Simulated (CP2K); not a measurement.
Settings test, CP2K on ZnCdS2

Simulated with CP2K 2026.2. This is a test of settings. The cell was built from a prototype and was relaxed with r2SCAN in plane waves (unnamed code). It may be hypothetical. All runs are without spin polarisation.

It is trigonal, R3m (No. 160); conventional cell a = 3.967 Å, c = 19.698 Å, 22.37 Å³ an atom. Zn is surrounded by 4 S at 2.32–2.40 Å; Cd is surrounded by 4 S at 2.50–2.53 Å; S is surrounded by 3 Zn at 2.40 Å and 1 Cd at 2.53 Å; S is surrounded by 1 Zn at 2.32 Å and 3 Cd at 2.50 Å.

The base run uses PBE in the DZVP-MOLOPT-SR basis.

```
&GLOBAL
 PROJECT run
 RUN_TYPE ENERGY_FORCE
 PRINT_LEVEL LOW
&END GLOBAL
&FORCE_EVAL
 METHOD QS
 STRESS_TENSOR ANALYTICAL
 &DFT
  BASIS_SET_FILE_NAME BASIS_MOLOPT
  POTENTIAL_FILE_NAME GTH_POTENTIALS
  &QS
   EXTRAPOLATION USE_GUESS
  &END QS
  &MGRID
   CUTOFF 500
   REL_CUTOFF 50
  &END MGRID
  &XC
   &XC_FUNCTIONAL PBE
   &END XC_FUNCTIONAL
  &END XC
  &KPOINTS
   SCHEME MONKHORST-PACK 5 5 5
   SYMMETRY F
   FULL_GRID F
  &END KPOINTS
  &SCF
   ADDED_MOS 10
   EPS_SCF 1e-6
   MAX_SCF 80
   &DIAGONALIZATION
   &END DIAGONALIZATION
   &MIXING
    METHOD BROYDEN_MIXING
    ALPHA 0.3
   &END MIXING
   &SMEAR
    METHOD FERMI_DIRAC
    ELECTRONIC_TEMPERATURE [K] 232
   &END SMEAR
   &PRINT
    &ITERATION_INFO
    &END ITERATION_INFO
   &END PRINT
  &END SCF
  &PRINT
   &BAND_STRUCTURE
    FILE_NAME bands.bs
    ADDED_MOS 6
    &KPOINT_SET
     UNITS B_VECTOR
     SPECIAL_POINT 0.00000000 0.00000000 0.00000000
     NPOINTS 0
    &END KPOINT_SET
    &KPOINT_SET
     UNITS B_VECTOR
     SPECIAL_POINT -0.50000000 -0.50000000 -0.50000000
     NPOINTS 0
    &END KPOINT_SET
    &KPOINT_SET
     UNITS B_VECTOR
     SPECIAL_POINT -0.50000000 -0.18694795 -0.81305205
     NPOINTS 0
    &END KPOINT_SET
    &KPOINT_SET
     UNITS B_VECTOR
     SPECIAL_POINT -0.18694795 0.18694795 -0.50000000
     NPOINTS 0
    &END KPOINT_SET
    &KPOINT_SET
     UNITS B_VECTOR
     SPECIAL_POINT 0.00000000 0.00000000 -0.50000000
     NPOINTS 0
    &END KPOINT_SET
    &KPOINT_SET
     UNITS B_VECTOR
     SPECIAL_POINT 0.00000000 0.34347397 -0.34347397
     NPOINTS 0
    &END KPOINT_SET
    &KPOINT_SET
     UNITS B_VECTOR
     SPECIAL_POINT -0.34347397 0.00000000 -0.65652603
     NPOINTS 0
    &END KPOINT_SET
    &KPOINT_SET
     UNITS B_VECTOR
     SPECIAL_POINT -0.50000000 0.00000000 -0.50000000
     NPOINTS 0
    &END KPOINT_SET
   &END BAND_STRUCTURE
  &END PRINT
 &END DFT
 &SUBSYS
  &CELL
   A 6.95394814 0.00000000 0.00000000
   B 5.82233667 3.80234013 0.00000000
   C 5.82233667 1.73278106 3.38456204
  &END CELL
  &COORD
   SCALED
   Zn 1.00021287 0.00021287 0.00021287
   Cd 0.49799525 0.49799525 0.49799525
   S 0.36943702 0.36943702 0.36943702
   S 0.88235486 0.88235486 0.88235486
  &END COORD
  &KIND Zn
   BASIS_SET DZVP-MOLOPT-SR-GTH
   POTENTIAL GTH-PBE
  &END KIND
  &KIND Cd
   BASIS_SET DZVP-MOLOPT-SR-GTH
   POTENTIAL GTH-PBE
  &END KIND
  &KIND S
   BASIS_SET DZVP-MOLOPT-SR-GTH
   POTENTIAL GTH-PBE
  &END KIND
 &END SUBSYS
 &PRINT
  &STRESS_TENSOR
  &END STRESS_TENSOR
  &FORCES
  &END FORCES
 &END PRINT
&END FORCE_EVAL
```

Command: `cp2k.psmp -i run.inp`. It took 29 s on 2 threads of Arm Neoverse V2, on a shared host, peak memory 0.7 GiB.

It converged with a gap of 1.32 eV and a pressure of 2.63 GPa (positive in compression). Pressures on CP2K's grid carry noise of some tenths of a GPa.

Each further run moved one setting: XC_FUNCTIONAL (functional, with the PBE potentials kept); EPS_SCF (SCF threshold); CUTOFF (density grid cutoff in Ry); KPOINTS (Monkhorst-Pack mesh); REL_CUTOFF (grid cutoff relative to the Gaussians, in Ry). Changes are from the base run, which isn't itself converged in every setting; energies of another Hamiltonian, functional, basis or charge aren't compared, and those at a high electronic temperature are mostly its entropy term. CP2K's gap is over the listed points.

```json
{"setting": "XC_FUNCTIONAL = PADE", "how it ended": "converged", "gap change (eV)": "-0.29", "energy change (meV/atom)": "–", "pressure change (GPa)": "-4.59", "time (s)": "27"}
{"setting": "EPS_SCF = 1e-9", "how it ended": "converged", "gap change (eV)": "0.00", "energy change (meV/atom)": "0.0", "pressure change (GPa)": "0.00", "time (s)": "45"}
{"setting": "CUTOFF = 200", "how it ended": "converged", "gap change (eV)": "-0.04", "energy change (meV/atom)": "-216.6", "pressure change (GPa)": "1.57", "time (s)": "25"}
{"setting": "KPOINTS = 2x2x2", "how it ended": "converged", "gap change (eV)": "-0.07", "energy change (meV/atom)": "240.6", "pressure change (GPa)": "2.14", "time (s)": "24"}
{"setting": "XC_FUNCTIONAL = BP", "how it ended": "converged", "gap change (eV)": "-0.04", "energy change (meV/atom)": "–", "pressure change (GPa)": "0.37", "time (s)": "30"}
{"setting": "REL_CUTOFF = 10 (poor on purpose)", "how it ended": "converged", "gap change (eV)": "-0.19", "energy change (meV/atom)": "-822.9", "pressure change (GPa)": "7.34", "time (s)": "24"}
```

EPS_SCF = 1e-9 changes nothing that matters here.

The runs are scalar-relativistic, without spin-orbit coupling.
